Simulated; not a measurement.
Computed with DFT PBE, scalar-relativistic, plane waves, PAW, and for the lanthanide a 4f-in-core norm-conserving potential. All cells share a 660 eV cutoff and Γ-centred k meshes spaced at most about 0.3 Å⁻¹ (about 0.25 or finer for metals, 2π included). No spin polarisation.

Temperature and zero-point effects are left out.

Task: Order these relaxed structures of NdSb by energy, lowest first, with the energy over the lowest of them.
A.

```
Nd Sb
1.0
     4.12122    0.00000    0.00000
     0.00000    4.12122    0.00000
     0.00000    0.00000    3.40773
Nd Sb
1 1
Cartesian
  0.0000 0.0000 0.0000
  2.0606 2.0606 1.7039
```

B.

```
Nd Sb
1.0
     0.00000    3.19267    3.19267
     3.19267    0.00000    3.19267
     3.19267    3.19267    0.00000
Nd Sb
1 1
Direct
  0.00000 0.00000 0.00000
  0.50000 0.50000 0.50000
```

Result: B (0 meV/atom), A (266 meV/atom). Forms: B rock salt type, Fm-3m; A tetragonally distorted caesium chloride type, P4/mmm. Counting Sb atoms around Nd (those within 1.25 times the shortest such distance or 1.15 times the sum of covalent radii, 1.27 where that leaves under three): B has Nd 6; A has Nd 8. Origin: A, reached from a cell as deposited in COD; B, reached from a cell as deposited in COD, among other starts.

These runs have no spin–orbit coupling, which can matter for Sb. Cells relaxed within their symmetry can be saddle points. Some types were kept out of the candidates beforehand, so the set may lack a known form.

The lanthanide is trivalent by construction, without f bands, f moments or other valences.
